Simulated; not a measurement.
Computed with DFT PBE, scalar-relativistic, plane waves, PAW. Settings: cutoff 420 eV, Γ-centred meshes spaced at most about 0.3 Å⁻¹, and about 0.25 Å⁻¹ or finer for metals (2π included), Gaussian smearing. No spin polarisation.

Each guess is relaxed in cell and atoms at zero pressure, on a coarse mesh first where it starts far from rest and then on a converged one. The steps can't lower the symmetry of the start, but it can rise. Energies are static (0 K, no zero-point motion).

Two unrelaxed guesses for ZnTe2O3:

A.

```yaml
crystal:
  lattice:
    - [2.67074, -4.49373, 0.00000]
    - [2.67074, 4.49373, 0.00000]
    - [0.00000, 0.00000, 4.21359]
  atoms:
    - { symbol: Zn, position: [0.50000, 0.50000, 0.00000] }
    - { symbol: Te, position: [0.00000, 0.50000, 0.50000] }
    - { symbol: Te, position: [0.50000, 0.00000, 0.50000] }
    - { symbol: O, position: [0.16240, 0.83760, 0.00000] }
    - { symbol: O, position: [0.83760, 0.16240, 0.00000] }
    - { symbol: O, position: [0.00000, 0.00000, 0.50000] }
```

B.

```yaml
crystal:
  lattice:
    - [5.41384, 0.00000, 0.00000]
    - [-2.70692, 4.68852, 0.00000]
    - [0.00000, 0.00000, 4.62727]
  atoms:
    - { symbol: Zn, position: [0.00000, 0.00000, 0.50000] }
    - { symbol: Te, position: [0.66667, 0.33333, 0.32500] }
    - { symbol: Te, position: [0.33333, 0.66667, 0.67500] }
    - { symbol: O, position: [0.50000, 0.00000, 0.00000] }
    - { symbol: O, position: [0.00000, 0.50000, 0.00000] }
    - { symbol: O, position: [0.50000, 0.50000, 0.00000] }
```

Problem. Where do they end, and which end is lower?

Solution. B ends lower, by 119 meV/atom. A: Cmmm at 16.9 Å³/atom → Cmmm at 16.8 Å³/atom; B: P-3m1 at 19.6 Å³/atom → P-3m1 at 18.7 Å³/atom. The shortest distance is 1.80 Å (Zn–O) in the end of A and 1.98 Å (Te–O) in the end of B. The end of A holds Te–Te chains (shortest 3.00 Å); in the end of B the shortest Te–Te distance is 3.70 Å. End of A. Conventional cell: a = 5.992 Å, b = 7.716 Å, c = 4.371 Å. Zn is surrounded by 2 O at 1.80 Å; around Te lie 2 O at 2.44 Å, 4 O at 2.65 Å and 2 Te at 3.00 Å; O on a site of symmetry m2m is surrounded by 1 Zn at 1.80 Å, 4 Te at 2.65 Å and 4 O at 3.00–3.01 Å; 1 more site not described. End of B. Conventional cell: a = 5.461 Å, c = 4.340 Å. Around Zn lie 6 Te at 3.30 Å and 12 O at 3.49 Å; around Te lie 3 O at 1.98 Å and 3 Zn at 3.30 Å; around O lie 2 Te at 1.98 Å, 4 O at 2.73 Å and 4 Zn at 3.49 Å.

Ends held by symmetry can be saddle points. Neither end is the lowest form computed: that has space group R-3m (No. 166) and lies 23 meV/atom below the better end. These runs have no spin–orbit coupling, which can matter for Te. Some structure types and database cells were kept out of the candidates from the start, so a known form may be missing.
